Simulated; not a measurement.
Theory: DFT PBE, scalar-relativistic, plane waves, PAW. Cutoff 420 eV, Γ-centred meshes of about 0.25 Å⁻¹ or finer for metals and 0.3 Å⁻¹ for insulators (2π included), Gaussian smearing. Collinear spin where magnetic atoms keep a moment.

Temperature and zero-point effects are left out.

Compare these two cells of ZnNi2O5, each relaxed at this level.

A. (ferromagnetic moments up to 0.2 μB)

```
Zn Ni O
1.0
     2.94352    0.00000    0.00000
    -1.47176    2.54916    0.00000
     0.00000    0.00000   13.03566
Zn Ni O
1 2 5
Cartesian
  0.0000 0.0000 9.2296
  1.4718 0.8497 1.0848
  1.4718 0.8497 6.1675
  0.0000 1.6994 0.1962
  0.0000 0.0000 1.9756
  1.4718 0.8497 9.9103
  0.0000 1.6994 5.2775
  0.0000 0.0000 7.1165
```

B. (no moments)

```
Zn Ni O
1.0
     1.85397   -4.73803    0.00000
     1.85397    4.73803    0.00000
     0.00000    0.00000    9.68444
Zn Ni O
2 4 10
Direct
  0.19859 0.80141 0.25000
  0.80141 0.19859 0.75000
  0.86324 0.13676 0.05748
  0.86324 0.13676 0.44252
  0.13676 0.86324 0.94252
  0.13676 0.86324 0.55748
  0.04646 0.95354 0.11067
  0.04646 0.95354 0.38932
  0.31146 0.68854 0.44822
  0.31146 0.68854 0.05178
  0.95354 0.04646 0.88933
  0.95354 0.04646 0.61067
  0.68854 0.31146 0.94822
  0.68854 0.31146 0.55178
  0.21715 0.78285 0.75000
  0.78285 0.21715 0.25000
```

Question: Which is lower in energy, and by how much?

Answer: B is lower, by 12 meV/atom. A has space group P3m1 (No. 156), 12.2 Å³/atom and no gap on its mesh; B has space group Cmcm (No. 63), 10.6 Å³/atom and no gap. Counting O atoms around Ni and Zn (those within 1.25 times the shortest such distance or 1.15 times the sum of covalent radii, 1.27 where that leaves under three; a plus sign parts nearer from farther groups), A has Zn 3+1, Ni 6 and B has Zn 6, Ni 6. Their magnetic states differ too. In A, Zn has 3 O at 1.83 Å and 1 O at 2.11 Å; Ni on its first site has 6 O at 1.92 Å; O on its first site has 3 Ni at 1.92 Å; 5 more sites not described. In B, Zn is surrounded by 4 O at 1.97–2.02 Å and 2 O at 2.20 Å; Ni has 6 O at 1.81–2.01 Å; around O on a site of symmetry m lie 2 Ni at 1.81–1.84 Å and 1 Zn at 1.97 Å; 2 more sites not described. Both come from trial cells of a structure search.

For metals, differences of a few meV/atom aren't resolved. No dispersion correction is applied, so the spacing and binding between layers, chains or molecules are poorly described (P3m1), and this can change margins and order among such cells. No Hubbard U is applied to the 3d shell of Ni. The magnetic state reached may not be the lowest. Trial moments fell under 0.15 μB along the way in Cmcm; another start might hold them. In such compounds a missing gap is often an artefact of a semilocal functional without U, since the open shell pins the Fermi level. With atoms moved at random, B came back. A had no clear such test and can be a saddle point. Some structure types and database cells were kept out of the candidates from the start, so a known form may be missing.

Timing: 3 of the runs behind this (PBE cell relaxation; inputs of 8 to 16 atoms) took 3.1 to 24 min of wall time each, on one thread of Intel Xeon 6975P-C (Granite Rapids). Launch command: `dft run input.yaml --threads 1 --pin off --max-ram 2560MiB --backend cpu --events-out ev --progress --plain --runs-dir out`. The hosts were shared with other jobs. The program was a development build.
